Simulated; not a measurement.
A trial cell of MgNi2S3, before relaxation:

```
CELL_PARAMETERS angstrom
3.70536 0.00000 0.00000
-1.85268 3.20893 0.00000
0.00000 0.00000 9.07623
ATOMIC_POSITIONS crystal
Mg 0.00000 0.00000 0.00000
Ni 0.33333 0.66667 0.66667
Ni 0.66667 0.33333 0.33333
S 0.66667 0.33333 0.83333
S 0.00000 0.00000 0.50000
S 0.33333 0.66667 0.16667
```

Theory: DFT PBE, scalar-relativistic, plane waves, PAW. Cutoff 420 eV, Gaussian smearing, Γ-centred meshes. Cell and atoms relax first on a coarse mesh and then on a finer one. In between, the cell is made exact in the group found at 0.06 Å. In metals the finer mesh still leaves noise of several meV/atom or more. The steps can't lower the symmetry of their start. Collinear spin, starting moments Ni 2.0 (×2) μB; they died out on the coarse mesh, so the last step has no spin.

A guess keeps its type if space group and coordination stay and the shape of the cell changes little (axis ratios within about 15 %, angles within 6°); the volume may change.

Question: Does it keep its structure type, or change into something else?

Answer: It keeps its type. The symmetry stays P-3m1 (No. 164). The volume per atom shrinks by 18.3 %, from 18.0 to 14.7 Å³. The shortest distance goes from 2.62 Å (Mg–S and Ni–S) to 2.34 Å (Ni–S). The ratio c/a of the conventional cell changes by a factor of 0.97. Counting neighbours within 15 % of an atom's shortest distance, the start has Mg 6, Ni 6, S 6 and the end Mg 6, Ni 6, S 6.

Formation energies are uncorrected and refer to the elements' standard structures at the same level.

Question: At what energy does it end?

Answer: −0.52 eV/atom.

The last run used a 12×12×6 mesh (in the run's order of axes) for its 6-atom cell and Gaussian smearing of 0.10 eV. No Hubbard U is applied to the 3d shell of Ni. The reference form of S is held partly by dispersion forces, which this level lacks. Trial moments died out on the coarse mesh, so the last step has no spin; another magnetic start might hold. A later test with randomly moved atoms came back to the same energy, though modes that don't fit the test's cell weren't probed. Another cell of MgNi2S3 relaxed alike, in P6_3/mmc, lies 26 meV/atom lower, so this cell isn't the stable form at this level.

Wall times, where recorded: PBE single point (6 atoms), 3.9 s; PBE cell relaxation (3 runs, 6 to 12 atoms), 20 to 57 s each. They ran on one thread of AMD EPYC 9B45 (Zen 5). Launch command: `dft run input.yaml --threads 1 --pin off --max-ram 2560MiB --backend cpu --events-out ev --progress --plain --runs-dir out`. Each time covers all that its run computed. The hosts were shared, and the program was a development build.
